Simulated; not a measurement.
# CsTaB$_{2}$ (P4/mmm)

The calculation used DFT PBE, scalar-relativistic, plane waves, PAW.

Settings: cutoff 420 eV, Γ-centred mesh 10×10×16 on the computed 4-atom cell, Gaussian smearing of 0.10 eV; no spin polarisation.

The structure is relaxed at this level of theory with its symmetry kept, and needn't be the ground state of this composition.

Space group P4/mmm (No. 123), tetragonal, a = 4.807 Å, c = 2.867 Å. Around Cs lie 8 B at 2.80 Å, 2 Cs at 2.87 Å, 4 Ta at 3.40 Å and 8 Ta at 4.45 Å; around Ta lie 8 B at 2.80 Å, 2 Ta at 2.87 Å, 4 Cs at 3.40 Å and 8 Cs at 4.45 Å; around B lie 4 Cs at 2.80 Å, 4 Ta at 2.80 Å, 2 B at 2.87 Å and 4 B at 3.40 Å.

| Quantity | Value |
| --- | --- |
| Volume per atom | 16.57 Å³ |
| Formation energy from the elements' standard states (uncorrected) | +2.040 eV/atom |
| Kohn–Sham band gap | none (metal) |
| Density of states at the Fermi level | 3.9 states/eV per cell |
| Orbital (Löwdin) character within 0.5 eV of the Fermi level | B 2p 42 %, Ta 5d 39 %, unprojected 6 % |
| Bader charge by site (e) | Cs (1 in the cell) 0.40, Ta (1 in the cell) 1.07, B (2 in the cell) -0.74 |

Spin-orbit coupling is left out, which matters for the bands of heavy elements.

Another cell of CsTaB2 relaxed alike, in P4/mmm, lies 1.58 eV/atom lower, so this cell isn't the stable form at this level.

The cell was found from a structure generator's guess, not taken from experiment. Löwdin shares on free-atom orbitals overweight diffuse shells.

Wall times with 4 atoms in the input, where recorded: PBE cell relaxation (2 runs), 96 s to 2.1 min each; PBE single point, 1.9 min. They ran on one thread of Arm Neoverse N1. Launch command: `dft run input.yaml --threads 1 --pin off --max-ram 2560MiB --backend cpu --events-out ev --progress --plain --runs-dir out`. The times give a sense of scale, and aren't a controlled comparison. The hosts were shared, so the times are rough. The program was a development build.
